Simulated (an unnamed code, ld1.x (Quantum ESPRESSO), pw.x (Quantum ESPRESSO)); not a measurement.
## Equation-of-state test of one PAW potential (Cr (Z = 24))

* Element: Cr
* Generator: ld1.x (Quantum ESPRESSO) 7.5
* Type: PAW
* Functional: LDA (PW92)
* Relativity: scalar-relativistic
* Frozen core: [Ar]
* Valence charge: 6
* Reference configuration: 3d5 4s0.5 4p0 (charge +0.5)
* Partial waves: 4s (bound): rcut 2.00, rcutus 2.50 bohr; 4s channel at 1 Ry: rcut 2.00, rcutus 2.50 bohr; 4p (bound, empty): rcut 2.25, rcutus 2.75 bohr; 4p channel at 0.8 Ry: rcut 2.25, rcutus 2.75 bohr; 3d (bound): rcut 1.75, rcutus 2.15 bohr; 3d channel at 0.05 Ry: rcut 1.75, rcutus 2.15 bohr
* Local potential: all-electron potential smoothed inside 1.90 bohr (lloc = -1)
* Core correction: a·sin(br)/r model core inside 1.60 bohr
* Augmentation charge: BESSEL, radius 1.35 bohr

Crystal test: bcc Cr in pw.x 7.5, no spin, 16³ k-points, Fermi–Dirac smearing 0.01 Ry, cutoffs 45/360 Ry. The reference is all-electron LAPW (unnamed code) with the same functional, mesh and smearing; V0 and B0 come from Birch–Murnaghan fits to the pressures at five volumes. Errors are pseudo minus all-electron; Δ is the rms difference of the E(V) curves that follow from these fits, minima aligned, over ±6 % about the mean V0. Mesh and smearing are coarse, so the numbers serve the comparison and aren't converged zero-temperature values; the lattice is a test structure that the element need not adopt. Spin polarisation and strong correlation are left out, which matters for this element.

All-electron: a0 = 2.789 Å (V0 = 10.85 Å³/atom), B0 = 298.7 GPa.

**Question.** How far does the potential miss the all-electron equation of state?

**Answer.** mean pressure error (GPa): -4.72; a0 (Å): 2.775; a0 error (%): -0.53; B0 error (%): +3.1; Δ (meV/atom): 11.2. The largest radius (2.75 bohr) exceeds half the bond length (2.28 bohr), so the spheres overlap, which is one possible source of error among others. This is a poor potential for the solid. Atomic configuration tests: 1 of 9 tests not solved or not reliable.

| V (Å³/atom) | P all-electron (GPa) | P pseudo (GPa) |
| --- | --- | --- |
| 10.303 | 17.25 | 11.98 |
| 10.574 | 8.16 | 3.16 |
| 10.845 | 0.16 | -4.56 |
| 11.116 | -6.86 | -11.30 |
| 11.387 | -13.03 | -17.20 |

**Question.** At the middle volume, how do free energy and pressure move when the wave cutoff is lowered (ecutrho held at 360 Ry)?

**Answer.**

| cutoff (Ry) | shift of F (meV/atom) | shift of P (GPa) |
| --- | --- | --- |
| 20 | +81.9 | -6.58 |
| 27 | +28.0 | -0.05 |
| 36 | +1.7 | -0.24 |

Input at the middle volume:

```
&control
  calculation='scf', prefix='x', pseudo_dir='./', outdir='./tmp', tstress=.true., disk_io='none'
/
&system
  ibrav=0, nat=1, ntyp=1, ecutwfc=45, ecutrho=360, nbnd=10,
  occupations='smearing', smearing='fd', degauss=0.01
/
&electrons
  conv_thr=1e-09, mixing_beta=0.4, electron_maxstep=70
/
ATOMIC_SPECIES
Cr 1.0 Cr.UPF
CELL_PARAMETERS angstrom
  -1.39440797 1.39440797 1.39440797
  1.39440797 -1.39440797 1.39440797
  1.39440797 1.39440797 -1.39440797
ATOMIC_POSITIONS crystal
Cr 0.0000 0.0000 0.0000
K_POINTS automatic
16 16 16 0 0 0
```

```bash
pw.x < Cr.scf.in > Cr.scf.out
```

Lines of the output:

```
Message from routine setup:
     using ibrav=0 with symmetry is DISCOURAGED, use correct ibrav instead
     lattice parameter (alat)  =       4.5640  a.u.
     unit-cell volume          =      73.1857 (a.u.)^3
     number of electrons       =         6.00
     number of Kohn-Sham states=           10
     kinetic-energy cutoff     =      45.0000  Ry
     charge density cutoff     =     360.0000  Ry
     scf convergence threshold =      1.0E-09
     Exchange-correlation= SLA  PW   NOGX NOGC
     number of k points=   145  Fermi-Dirac smearing, width (Ry)=  0.0100
     iteration #  1     ecut=    45.00 Ry     beta= 0.40
     total energy              =    -105.60848146 Ry
     estimated scf accuracy    <       1.75929113 Ry
     iteration #  2     ecut=    45.00 Ry     beta= 0.40
     total energy              =    -105.78637991 Ry
     estimated scf accuracy    <       0.02329166 Ry
     iteration #  3     ecut=    45.00 Ry     beta= 0.40
     total energy              =    -105.78586367 Ry
     estimated scf accuracy    <       0.00067119 Ry
     iteration #  4     ecut=    45.00 Ry     beta= 0.40
     total energy              =    -105.78650399 Ry
     estimated scf accuracy    <       0.00064581 Ry
     iteration #  5     ecut=    45.00 Ry     beta= 0.40
     total energy              =    -105.78679169 Ry
     estimated scf accuracy    <       0.00042803 Ry
     iteration #  6     ecut=    45.00 Ry     beta= 0.40
     total energy              =    -105.78684941 Ry
     estimated scf accuracy    <       0.00011015 Ry
     iteration #  7     ecut=    45.00 Ry     beta= 0.40
     total energy              =    -105.78686395 Ry
     estimated scf accuracy    <       0.00000041 Ry
     iteration #  8     ecut=    45.00 Ry     beta= 0.40
     total energy              =    -105.78686418 Ry
     estimated scf accuracy    <          4.6E-09 Ry
     iteration #  9     ecut=    45.00 Ry     beta= 0.40
     total energy              =    -105.78686417 Ry
     estimated scf accuracy    <       0.00000002 Ry
     iteration # 10     ecut=    45.00 Ry     beta= 0.40
     the Fermi energy is    13.7112 ev
!    total energy              =    -105.78686417 Ry
     estimated scf accuracy    <          2.9E-10 Ry
     smearing contrib. (-TS)   =      -0.00327995 Ry
     The total energy is F=E-TS. E is the sum of the following terms:
     one-electron contribution =      10.45347739 Ry
     hartree contribution      =       2.52509737 Ry
     xc contribution           =      -9.41831587 Ry
     ewald contribution        =     -24.85957486 Ry
     one-center paw contrib.   =     -84.48426825 Ry
     convergence has been achieved in  10 iterations
          total   stress  (Ry/bohr**3)                   (kbar)     P=      -45.62
     Message from routine punch:
     Nothing written, as per user request (disk_io='none')
```

The run at the middle volume (145 k-points, 10 iterations) took about 6.5 s on one core of a shared host (Neoverse-V1, 64 threads, 503 GiB, load 11).
